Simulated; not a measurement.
The calculation used DFT PBE, scalar-relativistic, plane waves, PAW. Settings: cutoff 420 eV, Γ-centred meshes spaced at most about 0.3 Å⁻¹, and about 0.25 Å⁻¹ or finer for metals (2π included), Gaussian smearing. No spin polarisation.

Temperature and zero-point effects are left out.

Question: Which of these relaxed structures of Tl₂Te₂S is the lowest in energy?
A.

```
Tl Te S
1.0
     4.82341    0.00000    0.00000
     1.74564    5.71778    0.00000
     1.93802    1.42152    7.25846
Tl Te S
2 2 1
Direct
  0.72901 0.13701 0.95414
  0.92839 0.39927 0.39576
  0.23743 0.49713 0.73492
  0.39527 0.93665 0.67999
  0.63437 0.00571 0.35919
```

B.

```
Tl Te S
1.0
     4.72901    0.00000    0.00000
    -2.36450    4.09544    0.00000
     0.00000    0.00000   18.50577
Tl Te S
4 4 2
Direct
  0.00000 0.00000 0.66259
  0.00000 0.00000 0.33741
  0.00000 0.00000 0.16259
  0.00000 0.00000 0.83741
  0.66667 0.33333 0.02596
  0.33333 0.66667 0.97404
  0.33333 0.66667 0.52596
  0.66667 0.33333 0.47404
  0.66667 0.33333 0.75000
  0.33333 0.66667 0.25000
```

C.

```
Tl Te S
1.0
     4.76650   -2.92359    0.00000
     4.76650    2.92359    0.00000
    -2.79672    0.00000    7.37156
Tl Te S
2 2 1
Direct
  0.84303 0.84303 0.95237
  0.65246 0.65246 0.39305
  0.48840 0.48840 0.74396
  0.04926 0.04926 0.67993
  0.99108 0.99108 0.35469
```

D.

```
Tl Te S
1.0
     2.05289    1.18524   10.23547
    -2.05289    1.18524   10.23547
     0.00000   -2.37047   10.23547
Tl Te S
2 2 1
Cartesian
  0.0000 0.0000 11.9615
  0.0000 0.0000 18.7449
  0.0000 0.0000 24.5215
  0.0000 0.0000 6.1849
  0.0000 0.0000 0.0000
```

Answer: A. The next of these, C, lies 20 meV/atom higher. Forms: A P1; C Cm; B P6_3/mmc; D R-3m. Counting Te or Tl atoms around S (for each partner element, those within 1.25 times its shortest distance or 1.15 times the sum of covalent radii, where it is the nearest in units of that sum or under 1.3; a plus sign parts groups by distance over the sum of covalent radii; the shortest distance is added where it exceeds 1.18 times the sum of covalent radii): A has S 1+4; C has S 1+4; B has S 6 from 3.2 Å; D has S 6. A holds Te–Te pairs (shortest 2.85 Å); B holds Te–Te nets (shortest 2.89 Å) (bonds between like non-metal atoms; other contacts aren't counted). Origin: A, invented, then shaken at random and relaxed again; B, C and D, invented.

The k mesh leaves some 4 meV/atom of noise in the energy of each metallic cell. Spin–orbit coupling, which can matter for Te and Tl, is left out. Cells relaxed within their symmetry can be saddle points. Some candidate types were left out of the draw beforehand, so a known form may be missing.
